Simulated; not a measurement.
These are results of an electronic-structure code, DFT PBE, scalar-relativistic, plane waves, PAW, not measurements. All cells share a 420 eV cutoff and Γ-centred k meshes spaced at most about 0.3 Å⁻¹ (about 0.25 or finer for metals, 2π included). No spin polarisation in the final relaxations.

These are static total energies at zero pressure.

Two relaxed structures of Al2GaP3:

A. Space group P4/mmm (No. 123), tetragonal, a = 3.333 Å, c = 8.988 Å. Al is surrounded by 4 P at 2.57 Å, 4 P at 2.79 Å, 1 Al at 2.99 Å, 1 Ga at 3.00 Å and 4 Al at 3.33 Å; Ga has 2 Al at 3.00 Å, 8 P at 3.08 Å and 4 Ga at 3.33 Å; around P on a site of symmetry 4mm lie 1 P at 2.52 Å, 4 Al at 2.57 Å and 4 Ga at 3.08 Å; P on a site of symmetry 4/mmm has 2 P at 2.52 Å and 8 Al at 2.79 Å.

B. Space group R-3m (No. 166), trigonal, a = 4.826 Å, c = 15.586 Å. Al has 6 P at 2.93 Å, 3 Ga at 2.94 Å, 4 Al at 3.34–3.35 Å and 3 P at 3.79 Å; Ga is surrounded by 6 Al at 2.94 Å and 6 P at 2.95 Å; P has 4 P at 2.41 Å, 4 Al at 2.93 Å, 2 Ga at 2.95 Å and 2 Al at 3.79 Å.

Question: Which is lower in energy, and by how much?

Answer: A is lower, by 265 meV/atom. A has Al and Ga ordered on caesium chloride sites, space group P4/mmm (No. 123), 16.6 Å³/atom and no gap on its mesh; B has space group R-3m (No. 166), 17.5 Å³/atom and no gap. Counting P atoms around Al and Ga (those within 1.25 times the shortest such distance or 1.15 times the sum of covalent radii, 1.27 where that leaves under three; the shortest distance is added where it exceeds 1.18 times the sum of covalent radii), A has Al 8, Ga 8 from 3.1 Å and B has Al 6 from 2.9 Å, Ga 6 from 2.9 Å. B holds P–P nets (shortest 2.41 Å); in A the shortest P–P distance is 2.52 Å, near bonding range too. The denser one is the lower, and pressure would at first widen the difference. Even the lower one lies +0.10 eV/atom against the reference forms of the elements (uncorrected), so neither is stable at this level. Both come from invented guesses. A third cell relaxed alike, in P4mm, lies 248 meV/atom below the lower of the two.

Cells relaxed within their symmetry can be saddle points.

Time and hardware: 3 of the runs behind this (PBE cell relaxation; inputs of 6 atoms) needed 4.5 to 13 min of wall time each, on one thread of Intel Xeon at 2.5 GHz (Skylake/Cascade Lake). Launch command: `dft run input.yaml --threads 1 --pin off --max-ram 2560MiB --backend cpu --events-out ev --progress --plain --runs-dir out`. The hosts were shared, and the program was a development build.
